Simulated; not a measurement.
**SiO$_{2}$ (Cc) at 3 levels of theory**

One geometry, relaxed with PBE; plane waves with PAW potentials, scalar-relativistic. No spin polarisation. Gaps are the least over mesh and band path; pressure is positive in compression.

```cif
data_structure
_symmetry_space_group_name_H-M 'Cc'
_symmetry_Int_Tables_number 9
_cell_length_a 8.7412
_cell_length_b 5.1489
_cell_length_c 8.8379
_cell_angle_alpha 90.000
_cell_angle_beta 108.957
_cell_angle_gamma 90.000
_cell_volume 376.21
loop_
_atom_site_label
_atom_site_type_symbol
_atom_site_symmetry_multiplicity
_atom_site_Wyckoff_symbol
_atom_site_fract_x
_atom_site_fract_y
_atom_site_fract_z
_atom_site_occupancy
Si1 Si 4 a 0.87501 0.22620 0.37589 1
Si2 Si 4 a 0.99960 0.73111 0.25069 1
O1 O 4 a 0.94186 0.43996 0.27756 1
O2 O 4 a 0.38622 0.55976 0.80216 1
O3 O 4 a 0.98428 0.76400 0.06356 1
O4 O 4 a 0.18698 0.78127 0.35934 1
```

```
level  cutoff (eV)  k mesh  gap (eV)  pressure (GPa)
  PBE          420   6×6×4      5.55             0.0
```

Problem. What comes out on the same cell with r2SCAN, PBEsol?

Solution.
```csv
level,cutoff (eV),k mesh,gap (eV),pressure (GPa)
r2SCAN,500,6×6×4,6.18,-4.2
PBEsol,420,6×6×4,5.54,-2.1
```

The cell was found from a structure generator's guess, not taken from experiment.

Wall-clock times with 12 atoms in the input, where recorded: PBE cell relaxation, 22 s; PBE single point, 86 s; PBEsol single point, 98 s; r2SCAN single point, 2.7 min. They ran on 4 threads of Arm Neoverse V1. This isn't a like-for-like benchmark. The hosts were shared with other jobs. The program was a development build.
